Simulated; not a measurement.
An input:

```yaml
crystal:
  lattice:
    - [2.7454479886, 0.0, 0.0]
    - [-1.3727239943, 2.3776277029, 0.0]
    - [0.0, 0.0, 9.6365934384]
  atoms:
    - { symbol: W, position: [1.0, 1.0, 0.0] }
    - { symbol: W, position: [1.0, 0.0, 0.5] }
    - { symbol: W, position: [0.3333333333, 0.6666666667, 0.25] }
    - { symbol: W, position: [0.6666666667, 0.3333333333, 0.75] }
hamiltonian:
  xc: lda
  pseudopotentials:
    kind: paw
    paw:
      W: "pseudopotentials/W.paw"
basis:
  ecutwfc: 420
  fft_grid_basis: typed
kpoints:
  mp_grid: { grid: [17, 17, 5], shift: [0, 0, 0] }
magnetization:
  spin_polarized: false
scf:
  occupations: { method: fermi_dirac, width: 0.1 }
output:
  write_density: true
  write_potential: true
  elf: true
  volumetric_format: npy
```

and its output:

```
Warning: the record states the generating functional pbe (its physics header spells it `PBE`), which answers neither for hamiltonian.xc's functional nor for the lda family's — results may be inconsistent (PPs are generated against a specific XC)
Engine: dft, x86_64-unknown-linux-gnu
Pseudopotentials: kind: paw
Pseudopotential: W, paw, valence charge 14, recommended cutoff 420 eV (normal) 
Functional definition: SPW92
  exchange = slater_x
  correlation = pw_c
Crystal: 4 atoms, lattice volume = 62.904 Å³
Basis set: ecut = 420 eV, 1227 PW (Γ)
Bands: 34, of which v1, the nominal top of the filled ones, is band 28 counted from 1 (27 counted from 0)
Symmetry: 24 space group operations
Space group: P63/mmc (ITA 194), of the structure as read, at distance tolerance 4.0e-5 Å
k-points: 99 of 1445
Non-local potential: W, projectors of the file, l = 0: 3, l = 1: 2, l = 2: 2, l = 3: 1
PAW form: soft (Blöchl's): semilocal exchange-correlation on the pseudo side does not see the compensation charge
PAW frozen core: W, regenerated for the run's functional, and the local potential with it (the file was generated under x = pbe(κ = 0.804, μ = 0.2195149727645171), c = pbe(β = 0.06672455060314922))
PAW one-centre angular grid: W, 590 points (default); XC on 64 Gauss nodes
Initial density: superposition of atomic densities (neutral atoms: chi_scale 0, normalization atom), corrected by the library's trained network
Initial wavefunctions: pseudopotential atomic-orbital guess
Functional: x = slater, c = lda
SCF iter   1: F=—  HF=-40517.502588 eV  |F-HF|=—  |Δ(HF+E_count)|=         —  Δρ=8.98e-3  dr2=5.55e-2  ethr=1.77e-3  ⟨swp⟩=4.9  Hψ=13233  notcnv=0
SCF iter   2: F=—  HF=-40517.491657 eV  |F-HF|=—  |Δ(HF+E_count)|=   1.09e-2  Δρ=5.45e-3  dr2=1.95e-2  ethr=9.91e-5  ⟨swp⟩=1.0  Hψ=4162  notcnv=0
SCF iter   3: F=—  HF=-40517.485588 eV  |F-HF|=—  |Δ(HF+E_count)|=   6.07e-3  Δρ=6.81e-4  dr2=2.55e-4  ethr=3.49e-5  ⟨swp⟩=2.0  Hψ=4511  notcnv=0
SCF iter   4: F=—  HF=-40517.485517 eV  |F-HF|=—  |Δ(HF+E_count)|=   7.14e-5  Δρ=1.16e-4  dr2=5.08e-6  ethr=4.56e-7  ⟨swp⟩=2.3  Hψ=5162  notcnv=0
SCF iter   5: F=—  HF=-40517.485515 eV  |F-HF|=—  |Δ(HF+E_count)|=   1.78e-6  Δρ=2.15e-5  dr2=2.32e-7  ethr=9.08e-9  ⟨swp⟩=2.2  Hψ=5176  notcnv=0
SCF iter   6: F=-40517.485515 eV  HF=-40517.485515 eV  |F-HF|=1.30e-9  |Δ(HF+E_count)|=   5.32e-8  Δρ=3.21e-6  dr2=4.38e-9  ethr=1.79e-10  ⟨swp⟩=3.2  Hψ=8055  notcnv=0
SCF 1 converged in 6 iterations: F = -40517.485515 eV  dr2 = 4.38e-9
SCF converged after 6 iterations
Free energy (F): -40517.485515 eV
Harris-Foulkes:  -40517.485515 eV  (|F-HF|=1.30e-9)
Internal energy: -40517.353480 eV  (E = F + TS)
E sigma→0 (E₀):  -40517.419497 eV
Entropy (-TS):   -0.132036 eV (-33.009 meV/atom)
Fermi energy:    22.076912 eV
--- Per-component energies (eV) ---
  E_band       = -328.118695
  E_kinetic    = 1806.650437
  E_local      = -2416.410414  (includes V_loc(G=0)·N_el)
  E_nonlocal   = 27.649033
  E_hartree    = 866.063841
  E_xc         = -1061.099961
  E_vxc        = -956.980409  (∫ρ·V_xc dr)
  E_paw        = -33239.135691  (= ΣΔE_a)
  E_vpaw       = -521.155958  (= ΣTr[D̂ρ^β])
  E_aug_tail   = -0.000264  (compensation charges beyond the density's cutoff)
  E_ewald      = -6502.203072
  E_core_change = 1.132612  (= ΣΔE_core)
  E_smearing   = -0.132036  (= −TS)
  E_closure    = -0.000000  (closes the sum)
  Σ components = -40517.485515   (vs F -40517.485515, Δ=0.00e0)
--- Band table (eV; the first three rows and the last of 99) ---
  k-point 0: bands = ["-51.5206", "-51.4886", "-51.4513", "-51.4189", "-16.3771", "-15.8533", "-15.8227", "-15.2612", "-15.1332", "-15.1332", "-15.0897", "-15.0897", "-15.0542", "-15.0542", "-15.0101", "-15.0101", "12.8366", "14.9032", "14.9062", "16.0361", "19.9355", "19.9765", "20.4493", "21.3997", "21.3997", "21.5567", "21.5567", "21.8512", "21.8512", "22.0507", "22.0507", "22.1696", "24.2994", "24.2994"]
  k-point 1: bands = ["-51.5185", "-51.4936", "-51.4463", "-51.4211", "-16.3515", "-16.0089", "-15.6635", "-15.2904", "-15.1304", "-15.1304", "-15.0974", "-15.0974", "-15.0465", "-15.0465", "-15.0129", "-15.0129", "12.9407", "14.2974", "15.4242", "16.0191", "19.9573", "20.1826", "20.3985", "21.4252", "21.4252", "21.5679", "21.5679", "21.8332", "21.8332", "21.9246", "22.0108", "22.0108", "24.3717", "24.3717"]
  k-point 2: bands = ["-51.5124", "-51.5034", "-51.4364", "-51.4273", "-16.2768", "-16.1592", "-15.5038", "-15.3745", "-15.1226", "-15.1226", "-15.1108", "-15.1108", "-15.0330", "-15.0330", "-15.0209", "-15.0209", "13.2435", "13.7143", "15.7714", "15.9490", "20.0921", "20.2633", "20.6730", "21.3317", "21.4911", "21.4911", "21.5580", "21.5580", "21.8368", "21.8368", "21.9174", "21.9174", "24.5593", "24.5593"]
  k-point 98: bands = ["-51.3575", "-51.3574", "-51.3197", "-51.3196", "-16.1536", "-16.1403", "-16.0797", "-16.0687", "-15.9504", "-15.9297", "-15.8830", "-15.8392", "-15.5517", "-15.5256", "-15.4963", "-15.4721", "17.9709", "18.0027", "18.5720", "18.6853", "19.2018", "19.2157", "19.3136", "19.4573", "20.5552", "20.6334", "20.6991", "20.8368", "22.5456", "22.6701", "23.6709", "23.8177", "25.9428", "26.2826"]
```

The run behind this (4 atoms in its input) took 2.9 s (wall time) on 2 threads of Intel Xeon 6975P-C (Granite Rapids). The host was shared, and the program was a development build.
